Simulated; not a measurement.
## Relaxing bismuth (diamond)

Theory: DFT, PBEsol, plane waves (420 eV) with PAW, scalar-relativistic. (PAW data from PBE, frozen cores regenerated.)

k-point mesh 8×8×8, Fermi-Dirac smearing 0.1 eV, no spin polarisation. Cell and atoms relax.

Starting structure:

```yaml
crystal:
  lattice:
    - [0.00000, 3.50330, 3.50330]
    - [3.50330, 0.00000, 3.50330]
    - [3.50330, 3.50330, 0.00000]
  atoms:
    - { symbol: Bi, position: [0.12500, 0.12500, 0.12500] }
    - { symbol: Bi, position: [0.87500, 0.87500, 0.87500] }
```

Question: The pressure at the start is 2.6 GPa. By how much does the volume change?

Answer: From 43.00 to 46.10 Å³ per atom, 7.2 %. The final cell has a = 7.171 Å.

Question: How much energy does the relaxation gain?

Answer: 24.1 meV per atom.

Path of the relaxation (the plane waves are chosen anew near the end, which can shift the energy a little):

| step | E − E(final) (meV/atom) | V (Å³/atom) | P (GPa) | max force (eV/Å) |
| --- | --- | --- | --- | --- |
| 0 | 24.12 | 42.996 | 2.65 | 0.000 |
| 1 | 4.59 | 47.514 | -0.91 | 0.000 |
| 2 | 0.41 | 46.269 | -0.11 | 0.000 |
| 3 | 0.33 | 46.104 | 0.01 | 0.000 |
| 4 | 0.00 | 46.104 | 0.00 | 0.000 |

Timing: the PBEsol relaxation behind this (2 atoms in its input) needed 6.4 s on 2 threads of Arm Neoverse V1. The host was shared, and the program was a development build.
